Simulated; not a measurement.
Elements on the sites of an ideal hcp lattice, at a guessed lattice constant:

```
CELL_PARAMETERS angstrom
2.89299 -5.01081 0.00000
2.89299 5.01081 0.00000
0.00000 0.00000 9.25758
ATOMIC_POSITIONS crystal
Hf 0.83333 0.16667 0.62500
Hf 0.83333 0.66667 0.62500
Hf 0.66667 0.33333 0.37500
Hf 0.16667 0.83333 0.37500
Ir 0.33333 0.16667 0.12500
Ir 0.33333 0.16667 0.62500
Ir 0.83333 0.16667 0.12500
Ir 0.33333 0.66667 0.12500
Ir 0.33333 0.66667 0.62500
Ir 0.66667 0.33333 0.87500
Ir 0.16667 0.33333 0.37500
Ir 0.66667 0.83333 0.37500
Pt 0.83333 0.66667 0.12500
Pt 0.16667 0.33333 0.87500
Pt 0.66667 0.83333 0.87500
Pt 0.16667 0.83333 0.87500
```

Cell and atoms were relaxed without symmetry on coarser meshes and computed once more. These are results of DFT PBEsol, scalar-relativistic, plane waves, PAW, not measurements.

Cutoff 420 eV; k points 7×7×4 on the computed 16-atom cell (Γ-centred); Gaussian smearing, width 0.10 eV; no spin polarisation.

The relaxation ran on 3×3×2 (shifted) and then 4×4×3 k points with a smearing of 0.1 eV, from sites shaken by 0.02 Å.

Task: What does the relaxation give?

Result: A volume of 15.65 Å³/atom and no gap on the mesh. It lies 0.41 eV/atom below the elements' standard states (static lattices, no corrections for gases). The atoms leave their sites by 0.10 Å (root mean square) and 0.26 Å at most, and the cell stretches by up to 1.8 % at fixed volume.

```xyz
16
Lattice="2.7570 -4.8251 -0.0049 2.9153 4.9165 0.0064 0.0024 0.0105 9.0671" Properties=species:S:1:pos:R:3 pbc="T T T"
Hf    2.7688   -3.2460    5.6903
Hf    4.1863   -0.7258    5.9200
Hf    2.8107   -1.5115    3.1896
Hf    2.9421    3.3053    3.3835
Ir    1.3806   -0.7275    1.1466
Ir    1.4316   -0.7839    5.6828
Ir    2.7770   -3.2545    1.1756
Ir    2.8314    1.6732    1.2042
Ir    2.8328    1.6870    5.5942
Ir    2.7760   -1.6066    7.9654
Ir    1.4413    0.8908    3.3908
Ir    4.2755    0.8845    3.3323
Pt    4.2658   -0.7218    1.1085
Pt    1.4751    0.8561    7.9275
Pt    4.2896    0.9464    7.9566
Pt    2.9564    3.2789    7.9373
```

The final mesh leaves forces up to 0.13 eV/Å and stresses up to 0.7 GPa: the relaxation ran on a coarser mesh, so the cell's shape, its bonds and its energy belong partly to that mesh.

Spin-orbit coupling is left out, which matters for the bands of heavy elements.

Cost: 2 runs of about 12 core-minutes in all (earlier runs that led there not counted), on Intel Xeon 6975P-C (Granite Rapids) (shared hosts).